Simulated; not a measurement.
Wanted: the native input for a run.

| Item | Value |
| --- | --- |
| Task | density of states |
| Functional | PBEsol |
| Potentials or basis | built-in PAW |
| Cutoff | 420 eV (not typed: the program's choice for these potentials) |
| k mesh | 8 × 8 × 8 |
| Occupations | fermi-dirac, width 0.05 eV |
| Spin | no spin polarisation |
| Hubbard terms | Cu d U = 3 eV |
| Hubbard projectors | ortho-atomic (the default) |
| Double counting | fll (the default) |

BaCu:

```
CELL_PARAMETERS angstrom
0.00000 2.98757 2.98757
2.98757 0.00000 2.98757
2.98757 2.98757 0.00000
ATOMIC_POSITIONS crystal
Ba 0.00000 0.00000 0.00000
Cu 0.50000 0.50000 0.50000
```

The cell was built by a generator and needn't be a form met in nature.

One way to write it, as run:

input.yaml

```yaml
crystal:
  lattice:
    - [0.0, 2.98756592, 2.98756592]
    - [2.98756592, 0.0, 2.98756592]
    - [2.98756592, 2.98756592, 0.0]
  atoms:
    - { symbol: Ba, position: [0.0, 0.0, 0.0] }
    - { symbol: Cu, position: [0.5, 0.5, 0.5] }
hamiltonian:
  xc: pbesol
  pseudopotentials: { kind: paw }
  hubbard: { sites: [{ species: Cu, l: d, u_eff: 3.0 }] }
kpoints:
  mp_grid: { grid: [8, 8, 8] }
scf:
  occupations: { method: fermi_dirac, width: 0.05 }
  n_extra_bands: 6
output:
  forces: true
  stress: true
  eigenvalues: true
  dos: { projected: false, de: 0.05, nscf_kmesh: { grid: [12, 12, 12] } }
  write_density: true
  write_potential: true
  elf: true
  volumetric_format: npy
```

Potentials or basis: built-in PAW.

Run with:

```sh
$ dft run input.yaml --threads 2 --pin off --max-ram 5632MiB --backend cpu --events-out ev --progress --plain --runs-dir out
```

It gave:

* Pressure: 8.2 GPa
* Band gap on the k mesh: none (metal or under the smearing width)
* Density of states at the Fermi level: 1.03 states/eV per cell

Caveat: U without spin polarisation on a metal has little footing; the PAW data sets come from PBE, with cores solved anew for the run's functional, which leaves a small shift of forces and pressure; the U is typed as a test and isn't derived for this compound; the density of states is complete only up to the lowest level of the last band computed.

It took 3.5 s on 2 threads of Arm Neoverse V1, on a shared host, peak memory 0.35 GiB.
